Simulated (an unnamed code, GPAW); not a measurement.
# Photoemission of H-terminated Si(111) with 2 oxygen atoms in back bonds of a 2×2 cell, part 2 of 4

Aim: core-level components, unfolded bands and work function of H-terminated Si(111) with 2 oxygen atoms in back bonds of a 2×2 cell.

The unnamed code and GPAW 26.7.0; DFT, PBE, plane-wave PAW, default files, scalar-relativistic (the session's first sound run).

So far, gap on the k-mesh (eV): step 2 (relaxing the atoms) 1.10.

## 3. Bands by layer

The main run: bands along the zone's path, each state's share in the top and middle regions, the DOS and the planar potential. The cell holds 4 small cells, so the bands are unfolded.

Input file input.yaml:

```yaml
crystal:
  lattice:
    - [7.6791796437, 0.0, 0.0]
    - [3.8395898218, 6.6503646517, 0.0]
    - [0.0, 0.0, 24.4837769138]
  atoms:
    - { symbol: H, position: [0.1757372144, -0.0878686072, 0.7206868462] }
    - { symbol: H, position: [0.4789382038, 0.0064433566, 0.6943949006] }
    - { symbol: H, position: [0.0022082789, 0.4988958605, 0.6912468723] }
    - { symbol: H, position: [0.4789382038, 0.5146184396, 0.6943949006] }
    - { symbol: Si, position: [0.0797706909, -0.0398853455, 0.6657471123] }
    - { symbol: Si, position: [0.4869565512, 0.004436697, 0.6330632398] }
    - { symbol: Si, position: [0.000572362, 0.499713819, 0.6300053145] }
    - { symbol: Si, position: [0.4869565512, 0.5086067518, 0.6330632398] }
    - { symbol: O, position: [0.926549065, 0.1999373943, 0.6598977609] }
    - { symbol: O, position: [0.926549065, 0.8735135407, 0.6598977609] }
    - { symbol: Si, position: [0.8193519568, 0.353989646, 0.6065250998] }
    - { symbol: Si, position: [0.3310524004, 0.3344737998, 0.5999496583] }
    - { symbol: Si, position: [0.8193519568, 0.8266583972, 0.6065250998] }
    - { symbol: Si, position: [0.3288325295, 0.8355837352, 0.5997772441] }
    - { symbol: Si, position: [0.8343998139, 0.3244694704, 0.5088615347] }
    - { symbol: Si, position: [0.3318192603, 0.3340903698, 0.5046215671] }
    - { symbol: Si, position: [0.8343998139, 0.8411307157, 0.5088615347] }
    - { symbol: Si, position: [0.3314169098, 0.8342915451, 0.5044420263] }
    - { symbol: Si, position: [0.1639285865, 0.1677990682, 0.4734886907] }
    - { symbol: Si, position: [0.6646625845, 0.1676687077, 0.472969672] }
    - { symbol: Si, position: [0.1639285865, 0.6682723452, 0.4734886907] }
    - { symbol: Si, position: [0.6715132319, 0.6642433841, 0.476320914] }
    - { symbol: Si, position: [0.166666667, 0.1666666665, 0.377546039] }
    - { symbol: Si, position: [0.666666667, 0.1666666665, 0.377546039] }
    - { symbol: Si, position: [0.166666667, 0.6666666665, 0.377546039] }
    - { symbol: Si, position: [0.666666667, 0.6666666665, 0.377546039] }
    - { symbol: Si, position: [0.0, 0.0, 0.345534924] }
    - { symbol: Si, position: [0.5, 0.0, 0.345534924] }
    - { symbol: Si, position: [0.0, 0.5, 0.345534924] }
    - { symbol: Si, position: [0.5, 0.5, 0.345534924] }
    - { symbol: H, position: [0.0, 0.0, 0.285903602] }
    - { symbol: H, position: [0.5, 0.0, 0.285903602] }
    - { symbol: H, position: [0.0, 0.5, 0.285903602] }
    - { symbol: H, position: [0.5, 0.5, 0.285903602] }
kpoints:
  mp_grid: { grid: [3, 3, 1] }
scf:
  occupations: { method: fermi_dirac, width: 0.02 }
  n_extra_bands: 36
hamiltonian:
  xc: pbe
  pseudopotentials: { kind: paw }
output:
  forces: true
  write_potential: true
  volumetric_format: []
  dos:
    projected:
      site_lists:
        adsorbate: [0, 8, 9, 1, 2, 3]
        layer_1: [4, 5, 6, 7]
        layer_2: [10, 11, 12, 13]
        layer_3: [14, 15, 16, 17]
        middle: [18, 19, 20, 21]
        other_layers: [22, 23, 24, 25, 26, 27, 28, 29, 30, 31, 32, 33]
    de: 0.05
    e_range: [-30, 12]
    method: { smearing: { sigma: 0.12, scheme: gaussian } }
  eigenstates:
    kpoints:
      - [0.33333333, -0.33333333, 0.0]
      - [0.25, -0.375, 0.0]
      - [0.16666667, -0.41666667, 0.0]
      - [0.08333333, -0.45833333, 0.0]
      - [0.0, 0.5, 0.0]
      - [-0.08333333, 0.45833333, 0.0]
      # [... 29 more points ...]
      - [0.25, 0.5, 0.0]
      - [0.29166667, -0.41666667, 0.0]
    e_range: [-8.0, 6.0]
    unfold:
      supercell_matrix: [[2, 0, 0], [0, 2, 0], [0, 0, 1]]
      layers:
        axis: 3
        edges: [0.12253, 0.373014, 0.415817, 0.590773, 0.633209, 0.884058]
efield:
  axis: 3
  dipole_correction: true
```

Launch:

```
$ dft run input.yaml --threads 8 --pin off --max-ram 24576MiB --backend cpu --events-out ev --progress --plain --runs-dir out
```

Numbers of over 12 decimals in the logs are rounded to 6 here.

What it wrote:

```text
[...]
Crystal: 34 atoms, lattice volume = 1250.370 Å³
Basis set: ecut = 420 eV, 24399 PW (Γ), exchange–correlation on 108×108×360 points (8 copies of the dense FFT grid, shifted against one another)
Bands: 94, of which v1, the nominal top of the filled ones, is band 58 counted from 1 (57 counted from 0)
Symmetry: 2 space group operations
[...]
k-points: 4 of 9 (time reversal used)
[...]
SCF iter   1: F=—  HF=-16520.785456 eV  |F-HF|=—  |Δ(HF+E_count)|=         —  Δρ=2.40e-3  dr2=4.75e-1  ethr=1.77e-3  p=-0.099 e·Å  D=-1.43e-2 V/Å  ΔV_dip=0.35 eV  dr2_dipole=1.57e-3  V_vac-E_F(+/−)=4.19/3.84 eV  ⟨swp⟩=7.8  Hψ=2078  notcnv=0  defer=39
[...]
SCF iter   9: F=-16520.715533 eV  HF=-16520.715533 eV  |F-HF|=6.04e-9  |Δ(HF+E_count)|=   2.86e-7  Δρ=1.02e-6  dr2=2.07e-8  ethr=8.62e-11  p=-0.114 e·Å  D=-1.64e-2 V/Å  ΔV_dip=0.40 eV  dr2_dipole=1.93e-13  V_vac-E_F(+/−)=4.54/4.13 eV  ⟨swp⟩=23.5  Hψ=3900  notcnv=0
SCF 1 converged in 9 iterations: F = -16520.715533 eV  dr2 = 2.07e-8
[...]
NSCF: frozen V_eff on 37 k-points
efield: sawtooth ramp at fractional position 0.9533 (kept from the solve that this one continues, or follows in the run), width 0.1000; the density the first Hamiltonian is built on has a dipole p = -0.114 e·Å; the dipole correction subtracts the counter field D = -1.64e-2 V/Å, which shifts the + side's vacuum level by +0.40 eV against the − side's; the planar-averaged density in the ramp window peaks in size at 1.9e-6 e/Å³
[...]
SCF converged after 9 iterations
Free energy (F): -16520.715533 eV
[...]
Internal energy: -16520.715533 eV  (E = F + TS)
E sigma→0 (E₀):  -16520.715533 eV
Fermi energy:    0.112316 eV
Dipole field:    D = -0.016426 V/Å  (p = -0.113501 e·Å, saw-weighted, corrected)
Work function:   Φ+ = 4.5352 eV   Φ− = 4.1330 eV
[...]
--- Forces (eV/Å), atoms counted from 1 ---
  atom   1  H      0.00899679    -0.00519430     0.01018834
  atom   2  H      0.00121096    -0.00279851     0.00252357
  atom   3  H     -0.00563462     0.00325315     0.00236474
  atom   4  H      0.00302906     0.00035053     0.00252357
  atom   5  Si    -0.02047851     0.01182327    -0.01965004
  atom   6  Si     0.00262263     0.01085832    -0.00368473
  atom   7  Si     0.00472467    -0.00272779     0.00142210
  atom   8  Si    -0.00809226    -0.00770042    -0.00368473
  atom   9  O      0.00679941    -0.00493185    -0.00988624
  atom  10  O      0.00767081    -0.00342254    -0.00988624
  atom  11  Si    -0.00308662    -0.00809522     0.00736671
  atom  12  Si    -0.00530238     0.00306133    -0.00556733
  atom  13  Si     0.00546736     0.00672070     0.00736671
  atom  14  Si    -0.00001759     0.00001016     0.01788636
  atom  15  Si    -0.00160587     0.00040671     0.00907606
  atom  16  Si     0.00145486    -0.00083997    -0.00020797
  atom  17  Si    -0.00115516     0.00118737     0.00907606
  atom  18  Si    -0.00037291     0.00021530    -0.00255366
  atom  19  Si     0.00052884     0.00490770    -0.00402782
  atom  20  Si     0.00498351    -0.00287723    -0.00428600
  atom  21  Si    -0.00398577    -0.00291184    -0.00402782
  atom  22  Si     0.00354101    -0.00204440    -0.00616601
  atom  23  Si    -0.06779157     0.03216234    -0.17090593
  atom  24  Si     0.02631107    -0.01519070    -0.24941488
  atom  25  Si    -0.06174919     0.04262805    -0.17090593
  atom  26  Si     0.10840489    -0.06258759     0.28165335
  atom  27  Si    -0.00129590     0.00074819     0.81078498
  atom  28  Si     0.02431425     0.05107144     0.89517531
  atom  29  Si     0.01289940    -0.00744747     0.81512770
  atom  30  Si    -0.03207204    -0.04659248     0.89517531
  atom  31  H      0.00020455    -0.00011810    -0.77857388
  atom  32  H     -0.01888776    -0.02797668    -0.77239686
  atom  33  H     -0.00641378     0.00370300    -0.77947322
  atom  34  H      0.01478463     0.03034562    -0.77239686
  max |Σ_I F_I| component: 1.47e-5 eV/Å
--- Band table (eV) ---
  k-point 0: bands = [... 54 lower, -1.0458, -0.6918, -0.5424, -0.4385, 0.6631, 0.8028, 0.8475, 1.0015, ... 32 higher]
  k-point 1: bands = [... 54 lower, -1.5871, -1.3377, -1.0854, -0.8108, 0.8771, 1.2372, 1.5029, 1.6481, ... 32 higher]
  k-point 2: bands = [... 54 lower, -1.4371, -1.2692, -1.0607, -0.7840, 0.8608, 1.1506, 1.5594, 1.7093, ... 32 higher]
  k-point 3: bands = [... 54 lower, -1.7210, -1.6644, -1.2754, -1.1917, 1.4277, 1.6557, 2.0281, 2.1642, ... 32 higher]
```

It took 2.9 min on 8 threads of Arm Neoverse V1, shared host; peak memory 6.8 GiB; 23 min of CPU time.

In the SCF lines HF is the Harris–Foulkes energy and dr2 the Hartree energy of the density residual, in eV; the loop may stop once dr2 is under the threshold and the program's other checks hold. Hψ counts applications of the Hamiltonian.

This step gave:

| Item | Value |
| --- | --- |
| Fermi energy | 0.1123 eV |
| zero of energy | valence-band maximum |
| share of occupied states in no projected shell | 0.0128 of the occupied states in the window |
| upper vacuum level less the lowest empty level (Kohn–Sham affinity) | 3.984 eV |

A(k,E), total over k along the path and E. Zero: valence-band maximum.

Ten even steps from '_' (0.0 eV⁻¹) to '@' (5.6 eV⁻¹), each cell a mean:
```
======++++++==++####============##++------::::......--++++==
----==**%%%%@@**==**##------++%%%%++++++====----....::==----
__....::--++**##**++##@@%%@@@@##====--::::------======--..__
..........::::--++****##%%##**==--::--::::::::::::==**::....
++==============++++**++====**++----------......::--::::--++
..::::................--====::::--::::--==++====----::::::::
______________________......____....::--::::----==::..______
________________________________________..::::..____________
____________________________________________________________
__________________..--++****--::..__________________________
__________....::====****%%####====----::....________________
______....::::--++++****==++**##++====------------....______
::::::::....--++--==--..__..::------========----------::::::
------==++**++====--__________::--::::::--==========--------
----==++++==----::..____________::--::::....::::::--++++----
========------::::::::::::::::::::::----::::::::::--========
====------..::::................::::----====++++==----======
::::....::--::......................::::..________......::::
........::::..::::................::::::--..................
......::--::........::::::::::........::::::::::::::::::....
::----......::::::::......................::::------------::
........::....______............______..::..__....____......
```
Columns: k along the path (Å⁻¹) from 0 to 2.58; rows upwards: E (eV) from -7.15 to 5.14.

A(k,E), top over k along the path and E. Zero: valence-band maximum.

Ten even steps from '0' (0.01 eV⁻¹) to '9' (1.06 eV⁻¹), each cell a mean:
```
554334469889888787533222223555
445555544554445663333322123334
111233333344545333212233443211
111111123333333322211111122111
332222222222221111122111111123
111111111111111111112211111111
000000000001110011111111110000
000000000000000000000000000000
000000000000000000000000000000
000000000011111100000000000000
211111123222323222221100001112
111111112233333322211122211111
211111222221112221122222222122
223443332211111211112111122221
455555432111111122222111125554
433333345444443343333345564334
333322222366777655677788743323
454445433334433344343222345544
333333444433333446755444432223
333334433333333222222333334433
111111222222112222111111111111
322221111222222211111100011123
```
Columns: k along the path (Å⁻¹) from 0 to 2.58; rows upwards: E (eV) from -7.15 to 5.14.

A(k,E), middle over k along the path and E. Zero: valence-band maximum.

Ten even steps from '0' (0.01 eV⁻¹) to '9' (2.39 eV⁻¹), each cell a mean:
```
324543235622222353111111112333
223599963441113663444433112332
001234676567678745322233443300
112112234668986422322222247311
654555556675446533333111232346
233211111113443332124433343332
000000000000100012342234531000
000000000000000000002332000000
000000000000000000000000000000
000000000124552210000000000000
000000113456876333221000000000
000112235566457754323322210000
322211353440002334553333333233
443456533300000222224566543444
223443222000000022122222344322
222222122111111122111000113222
343211320000000001211111111343
210013200000000000220000000012
111121000000000000013100000111
111221000000000000012222111111
233101111111001111111233333332
100121000011111100012100000001
```
Columns: k along the path (Å⁻¹) from 0 to 2.58; rows upwards: E (eV) from -7.15 to 5.14.

A(k,E), bottom over k along the path and E. Zero: valence-band maximum.

Ten even steps from '0' (0.01 eV⁻¹) to '9' (1.93 eV⁻¹), each cell a mean:
```
333344455511111264333111112343
333466654673336975443221111422
001123455469999532211222224200
011001124445554211111111123110
322222222343234422222000121123
011000000001221121123433321110
000000000000000000121112210000
000000000000000000000111000000
000000000000000000000000000000
000000000024662100000000000000
000000002344445332110000000000
000001123343223533322111100000
001101232310001221233333321000
211124422100000122111222232122
112342131000000013211111124311
455423311111111111331111112454
443321000000000000013345544344
000000000011000000110000000000
000001111000000001101000000000
000121111112222111112100000000
233101111100001111111222222222
000111000000000000002100000000
```
Columns: k along the path (Å⁻¹) from 0 to 2.58; rows upwards: E (eV) from -7.15 to 5.14.

Peaks of A(k,E) at the labelled points: for each region the eleven nearest the zero at most, each over 6 % of that point's highest, less those above the energy where the solved bands run out; weight and spread sum the levels within three half widths or 0.3 eV, so near peaks share levels. Peaks of the spectral function, the first 40 of 132 rows:

```csv
point,weight on,E (eV),A (1/eV),weight near the peak,rms spread of levels (eV)
K,total,-2.47,3.376,0.834,0.098
K,total,-2.37,2.24,1.154,0.154
K,total,-2.11,2.848,1.075,0.134
K,total,-2.03,2.602,1.103,0.164
K,total,-1.73,1.746,0.486,0.158
K,total,-1.45,0.403,0.397,0.222
K,total,-1.23,0.751,0.154,0.091
K,total,-0.75,1.622,0.31,0.037
K,total,1.87,2.519,0.622,0.112
K,total,2.09,1.839,0.622,0.112
K,total,2.47,4.503,1.898,0.102
K,top,-2.47,0.188,0.071,0.133
K,top,-2.35,0.191,0.11,0.167
K,top,-2.27,0.238,0.161,0.173
K,top,-2.11,0.363,0.141,0.125
K,top,-2.03,0.364,0.168,0.178
K,top,-1.73,0.297,0.097,0.197
K,top,-1.45,0.179,0.106,0.218
K,top,-1.23,0.26,0.065,0.1
K,top,-0.75,0.617,0.135,0.041
K,top,1.87,0.355,0.088,0.112
K,top,2.09,0.26,0.088,0.112
K,middle,-2.47,1.877,0.458,0.095
K,middle,-2.37,1.223,0.634,0.152
K,middle,-2.13,1.515,0.575,0.136
K,middle,-2.03,1.306,0.594,0.166
K,middle,-1.73,0.982,0.27,0.136
K,middle,-0.75,0.49,0.082,0.027
K,middle,1.87,1.617,0.36,0.106
K,middle,2.09,0.88,0.36,0.106
K,middle,2.47,2.308,0.96,0.099
K,middle,2.61,2.972,1.084,0.12
K,middle,2.73,2.063,1.084,0.12
K,bottom,-2.93,0.384,0.089,0.095
K,bottom,-2.77,0.324,0.204,0.196
K,bottom,-2.47,0.834,0.19,0.088
K,bottom,-2.37,0.514,0.237,0.142
K,bottom,-2.13,0.434,0.167,0.138
K,bottom,-2.05,0.385,0.115,0.072
K,bottom,1.87,0.229,0.067,0.114
```

The DOS has structure finer than the step of the table below, so its rows give means over 1 eV, whole bins alone (the curve runs from -22.4 to 4.93 eV). Peaks (eV: height): total -2.5: 20.6, 2.7: 20.7, 3.1: 20.6, 4.3: 31.2; Si 3p -2.5: 17.4, -1.3: 15.8, 4.0: 14.6, 4.3: 16.2; Si 3s -10.6: 5.53, -10.3: 5.98, -9.7: 6.86, -9.4: 7.94; O 2p -5.7: 2.39, -5.1: 2.67, -4.5: 2.37, -4.2: 4.27; H 1s -5.2: 1.38, -4.0: 2.99, -3.6: 2.91, -2.7: 1.93.

The DOS by E, zero at the valence-band maximum; means over each step; values in states/eV/cell:

```csv
E (eV),total,Si 3p,Si 3s,O 2p,H 1s,O 2s
-21,1.02,0.142,0.141,0.0160,0.00257,0.710
-20,2.94,0.462,0.233,0.0337,0.00297,2.20
-19,0.0374,0.00620,0.00185,3.5e-4,9.2e-6,0.0288
-18,0,0,0,0,0,0
-17,0,0,0,0,0,0
-16,0,0,0,0,0,0
-15,0,0,0,0,0,0
-14,0,0,0,0,0,0
-13,0,0,0,0,0,0
-12,0.119,0.00707,0.107,0.00132,0.00269,1.1e-4
-11,4.01,0.675,2.93,0.244,0.120,0.00762
-10,7.62,1.73,4.94,0.580,0.285,0.0253
-9,8.76,2.37,5.48,0.455,0.363,0.0288
-8,6.02,1.78,3.17,0.472,0.504,0.0402
-7,8.25,3.37,3.33,0.776,0.657,0.0273
-6,9.47,4.28,2.96,1.19,0.856,0.0537
-5,8.11,3.55,1.55,1.84,0.990,0.0617
-4,14.3,8.85,1.06,2.14,2.01,0.0368
-3,15.8,12.1,0.855,1.14,1.52,0.0247
-2,16.6,14.5,0.688,0.561,0.629,0.0146
-1,10.9,9.39,0.270,0.575,0.385,0.0274
0,2.04,1.72,0.0406,0.195,0.0105,0.00819
1,2.23,1.30,0.566,0.0198,0.0474,0.00862
2,10.5,5.89,2.52,0.165,0.361,0.0572
3,17.7,10.1,3.16,0.120,0.851,0.0690
4,23.4,12.9,2.77,0.129,1.05,0.0675
```

This run's widths, added to any smearing of the DOS itself: Gaussian 0.45 eV, Lorentzian 0.05 eV plus 0.03 an eV of depth. The intensity by binding energy, zero at the valence-band maximum; values in % of the maximum within 13 eV:

```csv
binding energy (eV),21.2 eV,40.8 eV,1486.7 eV,2150 eV,8047.8 eV
-1,0.603,0.564,0.594,0.513,0.385
0,6.31,7.16,4.83,3.60,1.72
1,29.3,27.8,24.5,18.2,8.46
2,38.9,32.7,40.3,31.2,16.9
3,70.2,55.2,37.6,29.7,17.7
4,96.7,89.9,38.6,32.0,21.9
5,79.2,78.7,44.1,39.6,32.8
6,49.3,49.2,58.8,56.0,52.1
7,36.9,35.8,61.5,59.6,56.6
8,26.1,24.6,61.5,60.2,57.7
9,24.5,24.7,88.7,88.5,88.3
10,25.0,27.0,80.9,80.3,79.1
11,10.9,12.5,46.7,46.6,46.1
12,-,1.71,7.03,7.00,6.92
13,-,0.735,2.31,2.25,2.12
14,-,0.503,1.50,1.42,1.26
15,-,0.428,1.30,1.19,0.971
16,-,0.444,1.43,1.27,0.935
17,-,0.587,2.03,1.75,1.17
18,-,1.11,4.11,3.47,2.15
19,-,4.75,18.2,15.2,9.01
20,-,18.0,69.6,58.1,34.4
21,-,7.89,30.4,25.5,15.4
22,-,1.34,5.07,4.27,2.60
```

Maxima picked by a test of local sharpness, so broad peaks and shoulders can be missing; peaks within 0.45 eV of a curve's cut are left out. Valence peaks, by row:

```csv
photon energy (eV),binding energy (eV),height (% of the maximum within 13 eV),main shell,its share (%)
21.2,10.1,25.17,O 2p,61.91
21.2,9.199,25.22,O 2p,54.44
21.2,7.199,37.81,O 2p,62.19
21.2,4.149,100,O 2p,68.52
40.8,19.8,18.6,O 2s,91.64
40.8,10.15,27.47,O 2p,74.02
40.8,7.199,38.06,O 2p,80.01
40.8,4.199,100,O 2p,89.69
40.8,0.7992,31.16,O 2p,79.88
1487,20.4,69.2,O 2s,91.28
1487,19.8,71.87,O 2s,94.47
1487,9.399,100,Si 3s,93.39
1487,6.499,67.64,Si 3s,84.2
1487,3.549,43.99,Si 3s,47.47
1487,2.499,42.96,Si 3p,62.62
2150,20.4,58.05,O 2s,90.35
2150,19.85,59.99,O 2s,93.82
2150,9.399,100,Si 3s,95.43
2150,6.499,65.65,Si 3s,89.01
2150,3.549,36.6,Si 3s,58.09
2150,2.499,33.58,Si 3p,53.51
8048,20.4,34.8,O 2s,86.37
8048,19.85,35.28,O 2s,91.42
8048,9.399,100,Si 3s,98.58
8048,6.449,62.92,Si 3s,96.88
8048,3.599,25.39,Si 3s,85.63
8048,2.549,19.01,Si 3s,76.36
```

From the valence-band maximum. Table of planar mean, electrostatic potential by z:

```csv
z (Å),"planar mean, electrostatic potential (eV)"
0.0,4.90
0.5,4.82
1.0,4.73
1.5,4.68
2.0,4.68
2.5,4.68
3.0,4.68
3.5,4.68
4.0,4.68
4.5,4.68
5.0,4.68
5.5,4.65
6.0,4.55
6.5,4.05
7.0,2.16
7.5,1.85
8.0,-4.02
8.5,-9.72
9.0,-11.0
9.5,-6.83
10.0,-0.0137
10.5,2.05
11.0,-1.88
11.5,-8.42
12.0,-11.2
12.5,-8.50
13.0,-2.06
13.5,1.99
14.0,0.0753
14.5,-6.55
15.0,-10.3
15.5,-8.39
16.0,-5.86
16.5,-1.22
17.0,1.93
17.5,3.95
18.0,4.71
18.5,5.01
19.0,5.07
19.5,5.08
20.0,5.09
20.5,5.09
21.0,5.09
21.5,5.09
22.0,5.09
22.5,5.09
23.0,5.09
23.5,5.06
24.0,4.98
```

[end of part 2 of 4]

[Logs are printed without paths, hosts, clocks, repeated set-up lines and the standing remarks that a program may print on its own settings, such as how far it seeks lower states.]

[Hosts, paths, dates, database ids (printed as entryN), source tags and the programs' standing remarks are cut or masked in the printed files.]

[Maps of the electrostatic potential energy from the unnamed code leave out the sawtooth potential of an applied field or a dipole correction, so their vacuum need not be flat; work functions include it.]
